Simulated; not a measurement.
# Formation energy of AcN in the zincblende structure

The computed numbers are results of PBEsol, scalar-relativistic (no spin polarisation) in a plane-wave PAW code at 600 eV, 10×10×10 k-mesh, Gaussian smearing of 0.05 eV. The datasets are the program's generated set soft_2.

The cell came from substitution into a structure type; whether the compound takes it is for experiment to say.

Symmetry: F-43m, No. 216, cubic system. Conventional cell: a = 5.768 Å, b = 5.768 Å, c = 5.768 Å, α = 90.00°, β = 90.00°, γ = 90.00°. Ac (site symmetry -43m) is surrounded by 4 N at 2.50 Å. N (site symmetry -43m) has 4 Ac at 2.50 Å as nearest neighbours. (Shells end 15 % past the nearest neighbour.)

The elements were computed in their standard states (gases as isolated molecules) with the same datasets, cutoff and functional (metals past bismuth relaxed, though not below 94.5 % of their measured volumes, the rest of the way estimated from pressure and bulk modulus). Absolute energies hang on the potentials; compare differences alone.

Energy of the relaxed cell (2 atoms, smearing extrapolated to zero): -16239.039 eV. Elements, in eV/atom: Ac -15858.377, N -378.478.

Q: What is the formation energy?

A: [-16239.039 − (1 × -15858.377 + 1 × -378.478)] / 2 = -1.09 eV/atom, or -105 kJ per mole of atoms.

The value is for 0 K, without zero-point energy and without any correction for the binding of gas molecules. The functional's error in the binding of N₂ enters directly. A negative value shows stability against the elements alone, not against other compounds or structures.

Formal charges Ac³⁺, N³⁻ balance and leave closed shells on every ion, so a band insulator is expected, and the gap is 0.08 eV (close to the smearing width).

Scalar-relativistic only: spin–orbit splittings of the heavy atoms' levels are missing.

Cost: 5 of the runs behind this (PBEsol single point; inputs of 2 atoms) took 2.5 to 12 s of wall time each (median 2.6 s), on 4 threads of Arm Neoverse V1. Launch command: `dft run input.yaml --threads 4 --pin off --max-ram 4096MiB --backend cpu --events-out ev --progress --plain --runs-dir out`. The hosts were shared, so the times are rough. The program was a development build.
